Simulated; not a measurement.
# TiC/SiC/Ag: conductance against the thickness of the layer, part 3 of 6

Wanted: T(E), the conductance and its decay constant for TiC/SiC/Ag. The lower electrode is TiC rock salt(111), the upper one Ag fcc(111); the barrier is SiC wurtzite(0001) (whole bilayers). In the first transport cell, after relaxation, the nearest pair of electrode and barrier is Ti–C at 2.12 Å, along the normal, at the lower face and Ag–Si at 2.85 Å, at a slant, at the upper one. All share a net of side 3.09 Å, which strains the lower electrode by +0.9 %, the upper one by +5.3 % and the barrier by +0.0 %, against typed lattice constants near PBE's. The first steps treat the bulk electrodes alone.

PBE DFT, plane waves, PAW files (the session's first sound run).

So far. Step 4 (Relaxation): The largest force component on a free atom ends at 0.027 eV/Å. The work functions of the outer faces are 6.57 and 4.40 eV.

## (5) T(E) of the junction

This step: PBE DFT, plane waves, PAW files; ballistic transmission by layer matching between semi-infinite leads.

System of this step: TiC/SiC/Ag. The cell holds 31 atoms: 8 Ti, 11 C, 4 Si and 8 Ag. Cell: a = 3.090 Å, b = 3.090 Å, c = 59.702 Å, α = 90.0°, β = 90.0°, γ = 120.0°. Regions: left electrode, 15 atoms (8 Ti and 7 C); barrier, 8 atoms (4 C and 4 Si); right electrode, 8 atoms (8 Ag). Vacuum lies along c.

The relaxed core is set between ideal electrode layers (this cell holds 8 atomic planes between the electrodes; where that differs from the relaxed slab, whole periods were copied in or cut out without a new relaxation), which the solver continues as semi-infinite leads. A wide energy window on a coarse mesh (12×12) shows where the Fermi level lies against the barrier's bands; the projected density of states shows how far the metals' states reach in.

The input, input.yaml:

```yaml
crystal:
  lattice:
    - [3.09, 0.0, 0.0]
    - [-1.545, 2.6760184977, 0.0]
    - [0.0, 0.0, 59.7023095786]
  atoms:
    - { symbol: Ti, position: [0.33333333, 0.66666667, 0.1172483954] }
    - { symbol: C, position: [0.66666667, 0.33333333, 0.1380970484] }
    - { symbol: Ti, position: [0.0, 0.0, 0.1589457014] }
    - { symbol: C, position: [0.33333333, 0.66666667, 0.1797943544] }
    - { symbol: Ti, position: [0.66666667, 0.33333333, 0.2006430074] }
    - { symbol: C, position: [0.0, 0.0, 0.2214916604] }
    - { symbol: Ti, position: [0.33333333, 0.66666667, 0.2423403134] }
    - { symbol: C, position: [0.66666667, 0.33333333, 0.2631889664] }
    - { symbol: Ti, position: [0.0, 0.0, 0.2840376194] }
    - { symbol: C, position: [0.33333333, 0.66666667, 0.3048862724] }
    - { symbol: Ti, position: [0.66666667, 0.33333333, 0.3257349254] }
    - { symbol: C, position: [0.0, 0.0, 0.3465835784] }
    - { symbol: Ti, position: [0.33333333, 0.66666667, 0.3674322314] }
    - { symbol: C, position: [0.66666667, 0.33333333, 0.3882808844] }
    - { symbol: Ti, position: [0.0, 0.0, 0.4035903528] }
    - { symbol: C, position: [0.0, 0.0, 0.4390806263] }
    - { symbol: Si, position: [0.33333333, 0.66666667, 0.448760441] }
    - { symbol: C, position: [0.33333333, 0.66666667, 0.4813446897] }
    - { symbol: Si, position: [0.0, 0.0, 0.4913350738] }
    - { symbol: C, position: [0.0, 0.0, 0.5237490432] }
    - { symbol: Si, position: [0.33333333, 0.66666667, 0.5338399852] }
    - { symbol: C, position: [0.33333333, 0.66666667, 0.5662740202] }
    - { symbol: Si, position: [0.0, 0.0, 0.5771129271] }
    - { symbol: Ag, position: [0.33333333, 0.66666667, 0.6143959353] }
    - { symbol: Ag, position: [0.66666667, 0.33333333, 0.6533362943] }
    - { symbol: Ag, position: [0.0, 0.0, 0.6915721794] }
    - { symbol: Ag, position: [0.33333333, 0.66666667, 0.7298080644] }
    - { symbol: Ag, position: [0.66666667, 0.33333333, 0.7680439495] }
    - { symbol: Ag, position: [0.0, 0.0, 0.8062798345] }
    - { symbol: Ag, position: [0.33333333, 0.66666667, 0.8445157196] }
    - { symbol: Ag, position: [0.66666667, 0.33333333, 0.8827516046] }
kpoints:
  mp_grid: { grid: [12, 12, 1] }
scf:
  occupations: { method: fermi_dirac, width: 0.1 }
  max_iter: 150
hamiltonian:
  xc: pbe
output:
  transmission:
    kmesh: [12, 12]
    e_range: [-4, 2]
    de: 0.1
    leads: [[6, 8], [27, 28]]
  dos: { projected: true, e_range: [-6, 5], de: 0.05 }
  write_potential: true
  write_density: true
  volumetric_format: npy
  elf: true
```

On the command line:

```console
$ dft run input.yaml --threads 4 --pin off --max-ram 12288MiB --backend cpu --events-out ev --progress --plain --runs-dir out
```

Numbers of over 12 decimals in the logs are rounded to 6 here.

The log of the run:

```text
[...]
Crystal: 31 atoms, lattice volume = 493.672 Å³
Basis set: ecut = 420 eV, 9619 PW (Γ)
Bands: 185, of which v1, the nominal top of the filled ones, is band 154 counted from 1 (153 counted from 0)
Symmetry: 6 space group operations
[...]
k-points: 19 of 144 (time reversal used)
[...]
SCF iter   1: F=—  HF=-86036.265940 eV  |F-HF|=—  |Δ(HF+E_count)|=         —  Δρ=1.23e-2  dr2=1.72e2  ethr=1.77e-3  ⟨swp⟩=7.8  Hψ=14872  notcnv=0  defer=15
[...]
SCF iter  10: F=-86035.655745 eV  HF=-86035.655745 eV  |F-HF|=4.06e-8  |Δ(HF+E_count)|=   3.34e-8  Δρ=3.14e-6  dr2=9.24e-8  ethr=3.25e-11  ⟨swp⟩=13.4  Hψ=12660  notcnv=0
SCF 1 converged in 10 iterations: F = -86035.655745 eV  dr2 = 9.24e-8
[...]
transmission: 94 of 893 steps passed
transmission: 180 of 893 steps passed
[...]
transmission: 893 of 893 steps passed
WARN: The output density's exchange-correlation potential varies sharply where the density is thin. Do not read a vacuum level from v_tot or v_xc, or from such a field of the output density. On a cell that repeats whose density bears no net charge and no dipole along the vacuum's axis use v_es (v_loc + v_h of the components); under efield.dipole_correction with no amplitude use v_es + v_field, which holds any externa [...]
SCF converged after 10 iterations
Free energy (F): -86035.655745 eV
[...]
Internal energy: -86035.322030 eV  (E = F + TS)
E sigma→0 (E₀):  -86035.488888 eV
Entropy (-TS):   -0.333715 eV (-10.765 meV/atom)
Fermi energy:    10.259818 eV
[...]
--- Band table (eV; the first three rows and the last of 19) ---
  k-point 0: bands = [... 150 lower, 9.7589, 9.7589, 9.9141, 10.2181, 10.4211, 10.5373, 10.5373, 10.8379, ... 27 higher]
  k-point 1: bands = [... 150 lower, 9.5873, 9.6519, 9.8268, 10.0647, 10.2516, 10.3057, 10.4459, 10.6337, ... 27 higher]
  k-point 2: bands = [... 150 lower, 9.2528, 9.3883, 9.5808, 9.8603, 9.9415, 10.0262, 10.2064, 10.5678, ... 27 higher]
  k-point 18: bands = [... 150 lower, 10.4469, 10.5749, 11.0171, 11.9121, 12.0982, 12.0996, 12.5079, 12.5538, ... 27 higher]
--- Transmission ---
  basis      : 73 plane waves across, 47 finite elements along
  points     : 19, standing for a mesh of 12 x 12
  energies   : 61 from -4.000000 to 2.000000 eV about the Fermi level, 0.100000 eV apart; the leads are filled to 0.000000 eV, and channels, transmission and decay are at 0.000000 eV
  crystal 0  : Ti1C1, at the sites [6, 8], period 2.4894 Å, over 17.43 Å; its Hamiltonian steps by up to 8.9 meV
    offset         : up to 0.0000 Å between an atom of the period and one for which it stands
    channels       : 2.708333e-1 a spin
    conductance    : none, the energies end too early or step too widely for 300 K: set another output.transmission.e_range or a lower de, or, where they end at an eighth of basis.ecutwfc, a higher one
    slowest decay  : 0.0204 /Å at (0.1667, 0.0000)
  crystal 1  : Ag1, at the sites [27, 28], period 2.2828 Å, over 15.98 Å; its Hamiltonian steps by up to 35.3 meV: too much for a lead, lay more layers or, if its atoms are ordered, name the step of that order
[...]
channels       : 8.611111e-1 a spin
[...]
slowest decay  : 0.4122 /Å at (0.3333, 0.2500)
  junction   : crystal 0 to crystal 1, 16.87 to 44.01 Å
    transmission   : 3.436672e-4 a spin
[...]
```

It took 2.7 min on 4 threads of Arm Neoverse V1, shared host; peak memory 3.2 GiB; 10 min of CPU time.

The column dr2 measures how far the density is from self-consistency, as an energy; F and HF (Harris–Foulkes) agree once it is small.

This step gave:

| Property | Result |
| --- | --- |
| free energy | -86035.6557 eV |
| Fermi energy | 10.26 eV |
| level to which the leads are filled | 0 eV from the Fermi level |
| transmission at the Fermi level (a spin, zone mean) | 3.44e-4 |
| channels of the lower lead | 0.2708 |
| channels of the upper lead | 0.8611 |
| potential step in the lower lead | 8.9 meV |
| potential step in the upper lead | 35.3 meV |

One spin. Table of transmission, zone mean by energy, zero at the Fermi level:

| energy (eV) | transmission, zone mean |
| --- | --- |
| -4.00 | 0.268 |
| -3.70 | 0.301 |
| -3.60 | 0.425 |
| -3.40 | 0.139 |
| -3.20 | 0.137 |
| -3.10 | 0.0493 |
| -3.00 | 0.148 |
| -2.90 | 0.0848 |
| -2.60 | 0.0234 |
| -2.30 | 0.0348 |
| -2.00 | 0.0551 |
| -1.70 | 0.0558 |
| -1.60 | 0.118 |
| -1.40 | 0.0428 |
| -1.30 | 0.0953 |
| -1.10 | 0.0356 |
| -0.90 | 0.00455 |
| -0.60 | 0.00116 |
| -0.30 | 4.4e-4 |
| 0.00 | 3.4e-4 |
| 0.30 | 0.00252 |
| 0.60 | 0.0542 |
| 0.90 | 0.00551 |
| 1.10 | 0.00292 |
| 1.40 | 0.00221 |
| 1.70 | 0.00725 |
| 2.00 | 0.0172 |

One spin. Open channels, zone mean against energy, zero at the Fermi level:

| energy (eV) | lower lead | upper lead |
| --- | --- | --- |
| -4.00 | 1.07 | 2.11 |
| -3.80 | 1.11 | 2.40 |
| -3.60 | 0.986 | 2.22 |
| -3.40 | 0.861 | 2.08 |
| -3.20 | 0.632 | 2 |
| -3.00 | 1.05 | 2.33 |
| -2.80 | 1.25 | 1.12 |
| -2.60 | 1.48 | 0.424 |
| -2.30 | 2.15 | 0.424 |
| -2.10 | 2.02 | 0.590 |
| -1.90 | 1.90 | 0.590 |
| -1.70 | 1.60 | 0.632 |
| -1.50 | 1.46 | 0.632 |
| -1.30 | 1.33 | 0.632 |
| -1.10 | 1.21 | 0.632 |
| -0.90 | 0.875 | 0.757 |
| -0.70 | 0.833 | 0.757 |
| -0.50 | 0.542 | 0.840 |
| -0.30 | 0.417 | 0.861 |
| -0.10 | 0.25 | 0.861 |
| 0.00 | 0.271 | 0.861 |
| 0.10 | 0.375 | 0.861 |
| 0.30 | 0.542 | 0.861 |
| 0.60 | 0.583 | 0.944 |
| 0.80 | 0.861 | 0.979 |
| 1.00 | 0.965 | 0.979 |
| 1.20 | 1.09 | 0.938 |
| 1.40 | 1.01 | 0.938 |
| 1.60 | 1.26 | 0.938 |
| 1.80 | 1.31 | 0.875 |
| 2.00 | 1.31 | 0.875 |

Transmission over k1 and k2. At 0.0000 eV from the Fermi level.

Values in units of 1e-3, 12 rows by 12 columns:
```
0.0 2.1 0.0 0.0 0.0 0.0 2.1 0.0 0.0 0.0 0.0 0.0
0.0 0.0 3.6 0.0 0.0 0.0 3.6 0.0 0.0 0.0 0.0 0.0
0.0 0.0 0.0 0.3 0.0 0.0 0.3 0.0 0.0 0.0 0.0 0.0
0.0 0.0 0.0 0.0 0.0 0.0 0.0 0.0 0.0 0.0 0.0 0.0
0.0 0.0 0.0 0.0 0.0 2.2 2.2 0.0 0.0 0.0 0.0 0.0
0.0 2.1 3.6 0.3 0.0 2.2 0.1 2.2 0.0 0.3 3.6 2.1
0.0 0.0 0.0 0.0 0.0 0.0 2.2 2.2 0.0 0.0 0.0 0.0
0.0 0.0 0.0 0.0 0.0 0.0 0.0 0.0 0.0 0.0 0.0 0.0
0.0 0.0 0.0 0.0 0.0 0.0 0.3 0.0 0.0 0.3 0.0 0.0
0.0 0.0 0.0 0.0 0.0 0.0 3.6 0.0 0.0 0.0 3.6 0.0
0.0 0.0 0.0 0.0 0.0 0.0 2.1 0.0 0.0 0.0 0.0 2.1
0.0 0.0 0.0 0.0 0.0 0.0 0.0 0.0 0.0 0.0 0.0 0.0
```
Columns: k1 (b1) from -0.5 to 0.417; rows upwards: k2 (b2) from -0.5 to 0.417.

Open channels of the lower lead over k1 and k2. At 0.0000 eV from the Fermi level.

Values, 12 rows by 12 columns:
```
0.00 1.00 0.00 0.00 0.00 0.00 1.00 0.00 0.00 0.00 0.00 0.00
0.00 0.00 1.00 0.00 0.00 0.00 1.00 0.00 0.00 0.00 0.00 0.00
0.00 0.00 0.00 1.00 0.00 0.00 1.00 0.00 0.00 0.00 0.00 0.00
0.00 0.00 0.00 0.00 0.00 0.00 0.00 0.00 0.00 0.00 0.00 0.00
0.00 0.00 0.00 0.00 0.00 3.00 3.00 0.00 0.00 0.00 0.00 0.00
0.00 1.00 1.00 1.00 0.00 3.00 3.00 3.00 0.00 1.00 1.00 1.00
0.00 0.00 0.00 0.00 0.00 0.00 3.00 3.00 0.00 0.00 0.00 0.00
0.00 0.00 0.00 0.00 0.00 0.00 0.00 0.00 0.00 0.00 0.00 0.00
0.00 0.00 0.00 0.00 0.00 0.00 1.00 0.00 0.00 1.00 0.00 0.00
0.00 0.00 0.00 0.00 0.00 0.00 1.00 0.00 0.00 0.00 1.00 0.00
0.00 0.00 0.00 0.00 0.00 0.00 1.00 0.00 0.00 0.00 0.00 1.00
0.00 0.00 0.00 0.00 0.00 0.00 0.00 0.00 0.00 0.00 0.00 0.00
```
Columns: k1 (b1) from -0.5 to 0.417; rows upwards: k2 (b2) from -0.5 to 0.417.

Open channels of the upper lead over k1 and k2. At 0.0000 eV from the Fermi level.

Ten even steps from '0' (0.00) to '9' (1.00):
```
999999990000
999999999000
999999999900
999999999990
999999999999
999999999999
999999999999
909999999999
900999999999
900099999999
900009999999
999999999999
```
Columns: k1 (b1) from -0.5 to 0.417; rows upwards: k2 (b2) from -0.5 to 0.417.

Projected DOS an atom over height of the atomic layer and energy from the Fermi level. Layers: Ti C Ti C Ti C Ti C Ti C Ti C Ti C Ti C Si C Si C Si C Si Ag Ag Ag Ag Ag Ag Ag Ag; projections on atoms miss part of the total, and the computed bands can run out at the top of the range; a column is the mean of 2 neighbouring layers, the last of those left over.

Ten even steps from '_' (0.00 states/eV) to '@' (4.93 states/eV), each cell a mean:
```
::::::..::..::..________________
::..............________________
::..........____________________
::__..__________________________
..______________________________
____________..::________________
--______________________________
::____________..________________
________________________________
________________________________
____....______..________________
............__..________________
..::::::::::__..________________
::::::::::::........______......
............::..........######%%
..______..__::......__::######@@
................__....--####**@@
..__......____________==******%%
____________..________++****##++
____________..________--++****++
______________________==##**##::
______________________........__
```
Columns: height of the atomic layer (Å) from 7.62 to 52.7 (not evenly spaced); rows upwards: energy from the Fermi level (eV) from -6 to 2.8.

ELF in the ca plane at fractional y = 0.667, with atoms of Ti and C and Si and Ag within 0.2 Å of it. It is the smooth field of the valence electrons, not physical close to the nuclei.

Ten even steps from '0' (0.00) to '9' (0.77), each cell a mean:
```
00000000000134665422479842212331122699632589
00000000000135676433589842211321123699732589
00000000000123442112247741125874112576311257
00000000000012210367623431269999522342377523
00000000000011000663651222598459842211744731
00000000000001000662551222598349942211743731
00000000000011110377632332379999622332477523
00000000000123432122236741126985212575222247
```
Columns run along c (16.0 Å, from fractional 0.00 to 0.27 of the cell), rows up along a (3.1 Å). Atoms in or near the plane, at fractional coordinates: Ti at (0.12, 0.33), C at (0.18, 0.33), Ti at (0.24, 0.33).

Electrostatic potential energy in the ca plane at fractional y = 0.667, with atoms of Ti and C and Si and Ag within 0.2 Å of it. With pseudopotentials it is smooth inside the atoms' cores, unlike the true potential.

Ten even steps from '0' (-50 eV) to '9' (12 eV), each cell a mean:
```
98778999999999877899999999999878999999999998
98778999999998877899999999999878999999999998
99889999988899988999998889999889999988899998
78999998644689999999985358986789999753589866
17999997433479999999851016840169998510168401
06999997433479999999850015840069998500158400
68999998644589999999974247985689999742479755
99989999877899988999998889999889999987899998
```
Columns run along c (16.0 Å, from fractional 0.31 to 0.58 of the cell; values clipped at the 3rd and 97th percentile), rows up along a (3.1 Å). Atoms in or near the plane, at fractional coordinates: Ti at (0.37, 0.33), Si at (0.45, 0.33), C at (0.48, 0.33), Si at (0.53, 0.33), C at (0.57, 0.33).

Valence density in the ca plane at fractional y = 0.667, with atoms of Ti and C and Si and Ag within 0.2 Å of it. It is the smooth field of the valence electrons, not physical close to the nuclei.

Ten steps, logarithmic in the rise over the least value, from '0' (0.08 × 1e0 e/Å³) to '9' (9.04 × 1e0 e/Å³), each cell a mean:
```
22333333222234443211233320012222122333100122
22343333222234443211233310012222122333100122
32222233233333332101233321123432112333211233
54211122577532211000233323345542102333233455
65311113799842110000121023456653101210234566
65311113799842110000121023466653101210244666
54211122578632211000233223345542102332233455
33222233333333332101233321233432112333212334
```
Columns run along c (16.0 Å, from fractional 0.31 to 0.58 of the cell), rows up along a (3.1 Å). Atoms in or near the plane, at fractional coordinates: Ti at (0.37, 0.33), Si at (0.45, 0.33), C at (0.48, 0.33), Si at (0.53, 0.33), C at (0.57, 0.33).

At the Fermi level the transmission is 3.4e-4, as a zone mean for one spin on this coarse mesh. At the Fermi level the layers of this cell's barrier hold from 0.0095 to 0.23 states an eV and atom. In the worse lead the potential repeats within 35 meV, which the program flags as too much for a lead, so G carries that doubt.

[end of part 3 of 6]

[Logs are printed without paths, hosts, clocks, repeated set-up lines and the standing remarks that a program may print on its own settings, such as how far it seeks lower states.]

[Hosts, paths, dates, database ids (printed as entryN), source tags and the programs' standing remarks are cut or masked in the printed files.]
